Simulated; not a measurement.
The elements of this relaxed trial crystal are hidden behind letters.

```
lattice vectors (Å)
   3.0470    0.0000    0.0000
  -1.5235    2.6388    0.0000
   0.0000    0.0000    7.9434
fractional positions
X 0.3333 0.6667 0.0000
X 0.6667 0.3333 0.2248
X 0.6667 0.3333 0.7752
Z 0.3333 0.6667 0.5000
```

Method: DFT PBE, scalar-relativistic, plane waves, PAW. Settings of the last relaxation (4-atom cell): 420 eV, 18×18×6 k points, Gaussian smearing of 0.10 eV, no spin polarisation.

- Space group: P-6m2 (No. 187)
- Conventional cell: a = 3.047 Å, c = 7.943 Å
- Volume per atom: 15.97 Å³
- Density: 8.04 g/cm³
- Energy over the elements: +0.29 eV/atom
- Gap on the 18×18×6 mesh of the 4-atom cell: 0 eV (a metal)

Energies are uncorrected and count from the elements' standard states at the same level.

**Question.** X is a d-block element of period 4 and Z is a p-block element of period 5. Which elements are they?

**Answer.** X = Cu, Z = Sn, so the formula is Cu3Sn. Density times volume gives a mean mass of 8.04 × 15.97/1.6605 = 77.3 u per atom, and this set has 77.3 u. Among the elements that the hints allow, noble gases aside, only these give it. Cu on a site of symmetry -6m2 has 6 Cu at 2.51 Å and 6 Cu at 3.05 Å; Cu on a site of symmetry 3m is surrounded by 3 Cu at 2.51 Å, 3 Sn at 2.81 Å and 6 Cu at 3.05 Å; Sn is surrounded by 6 Cu at 2.81 Å and 6 Sn at 3.05 Å.

Symmetry constrained the relaxation, so the result can be a saddle point.

Wall time of the runs with 4 atoms in the input, where recorded: PBE single point, 3.4 s; PBE cell relaxation (2 runs), 27 s to 7.6 min each. They ran on one thread of Arm Neoverse V1. Launch command: `dft run input.yaml --threads 1 --pin off --max-ram 2560MiB --backend cpu --events-out ev --progress --plain --runs-dir out`. The times give a sense of scale, and aren't a controlled comparison. The hosts were shared with other jobs. The program was a development build.
